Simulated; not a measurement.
A series in volume scale on FeAs

All results are calculated. Periodic Kohn-Sham DFT of a crystal at fixed atoms, scaled to volume_scale times the given cell; pressure positive in compression, energy less spherical unpolarised free atoms, largest_vzz the field gradient of largest size among the nuclei.

The cell before it is scaled or strained (space group Fm-3m, No. 225):
```
cell vectors (Å)
   0.0000     2.4914     2.4914
   2.4914     0.0000     2.4914
   2.4914     2.4914     0.0000
atoms (fractions of the cell vectors)
Fe  0.00000  0.00000  0.00000
As  0.50000  0.50000  0.50000
```

Settings of every row: method frozen-core PAW; functional PBE; relativity scalar; k mesh 15x15x15; filling fermi-dirac; smearing width 0.05 eV; wave cutoff 420 eV; paw set soft_2.

Atom:
| element | start moment (bohr magneton) |
| --- | --- |
| Fe | 3 |
| As | 0 |

Limits: the cell comes from a prototype or a list of computed structures and needn't be the stable phase; with one magnetic atom in the cell only parallel moments are possible.

| row | volume scale | V (Å³/atom) | cell moment (bohr magneton) | pressure (GPa) |
| --- | --- | --- | --- | --- |
| 1 | 0.9405 | 14.544 | 2.14 | 6.234 |
| 2 | 0.97 | 15 | 2.274 | 2.837 |
| 3 | 1 | 15.464 | ? | ? |
| 4 | 1.03 | 15.928 | 2.535 | -2.397 |
| 5 | 1.06 | 16.392 | 2.656 | -4.431 |

Question: what cell moment and pressure should row 3 give?

Worked fit of cell moment. Take t = volume scale − 1. The shown rows have t = -0.0595, -0.03, 0.03, 0.06. Their means are 0.000125 and 2.4012 bohr magneton; the sums about the means are S_tt = 0.00894 and S_ty = 0.03866, whose ratio is the slope. Least squares give cell moment = 2.4007 + 4.324 × t bohr magneton. The rows lie off it by -0.003, 0.003, 0.005, -0.004 (root mean square 0.0038 bohr magneton). The withheld row has t = 0, so the fit gives 2.4007 + 4.324 × (0) = 2.401 bohr magneton.

The calculation gave 2.409 bohr magneton. The fit lies 0.008 bohr magneton (1.6 % of the column's range) below it; its largest miss of a shown row is 0.005 bohr magneton.

Worked fit of pressure. Take u = (V_r/V)^(2/3) − 1 with V_r = 15.464 Å³ an atom, which is twice the finite (Eulerian) strain; such expansions in the strain, on which the Birch-Murnaghan equation of state is built, carry the rest volume and the bulk modulus. The shown rows have u = 0.04174, 0.02052, -0.01952, -0.03811. Least squares give pressure = −0.0183 + 131.666 × u + 426.99 × u² GPa; a straight line predicts inner rows, each left out in turn, worse (root mean square 0.4 against 0.069 GPa). The rows lie off it by 0.013, -0.026, 0.029, -0.015 (root mean square 0.022 GPa). The pressure vanishes at u = 0.0001, or V = 15.46 Å³ an atom, and there the bulk modulus at fixed shape and fractions is B = −V dP/dV = (2/3)(1 + u) dP/du = 87.9 GPa. The withheld row has u = 0, so the fit gives −0.0183 + 131.666 × (0) + 426.99 × (0)² = -0.018 GPa.

The calculation gave 0.007 GPa. The fit lies 0.025 GPa (360 % of the value, 0.23 % of the column's range) below it; its largest miss of a shown row is 0.029 GPa.

Timing: 5 timed runs behind this (inputs of 2 atoms) took 19 to 52 s of wall time each (median 21 s), on one thread (processor not recorded). The program was a development build.
